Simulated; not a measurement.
Theory: DFT PBE, scalar-relativistic, plane waves, PAW. Settings: cutoff 420 eV, Γ-centred meshes spaced at most about 0.3 Å⁻¹ (2π included), Gaussian smearing. No spin polarisation.

These are static total energies at zero pressure.

Two relaxed structures of KBr:

A.

Space group Pm-3m (No. 221). a = 4.043 Å, b = 4.043 Å, c = 4.043 Å, α = 90.00°, β = 90.00°, γ = 90.00°
```tsv
atom	site	symmetry	x	y	z
K	1a	m-3m	0.0000	0.0000	0.0000
Br	1b	m-3m	0.5000	0.5000	0.5000
```

B.

Space group Fm-3m (No. 225). a = 6.705 Å, b = 6.705 Å, c = 6.705 Å, α = 90.00°, β = 90.00°, γ = 90.00°
```tsv
atom	site	symmetry	x	y	z
K	4a	m-3m	0.0000	0.0000	0.0000
Br	4b	m-3m	0.5000	0.0000	0.0000
```

Task: Which is lower in energy, and by how much?

Result: B is lower, by 73 meV/atom. A has the caesium chloride type, space group Pm-3m (No. 221), 33.1 Å³/atom and a gap of 3.86 eV on its mesh; B has the rock salt type, space group Fm-3m (No. 225), 37.7 Å³/atom and a gap of 4.31 eV. Counting Br atoms around K (those within 1.25 times the shortest such distance or 1.15 times the sum of covalent radii), A has K 8 and B has K 6. The lower one is the more open, so pressure narrows the difference. In A, around K lie 8 Br at 3.50 Å and 6 K at 4.04 Å; Br has 8 K at 3.50 Å and 6 Br at 4.04 Å. In B, K is surrounded by 6 Br at 3.35 Å; Br has 6 K at 3.35 Å. Origin: A, reached from a Materials Project cell; B, reached from a cell as deposited in COD, among other starts.

Kohn–Sham gaps at this level usually fall short of measured ones.
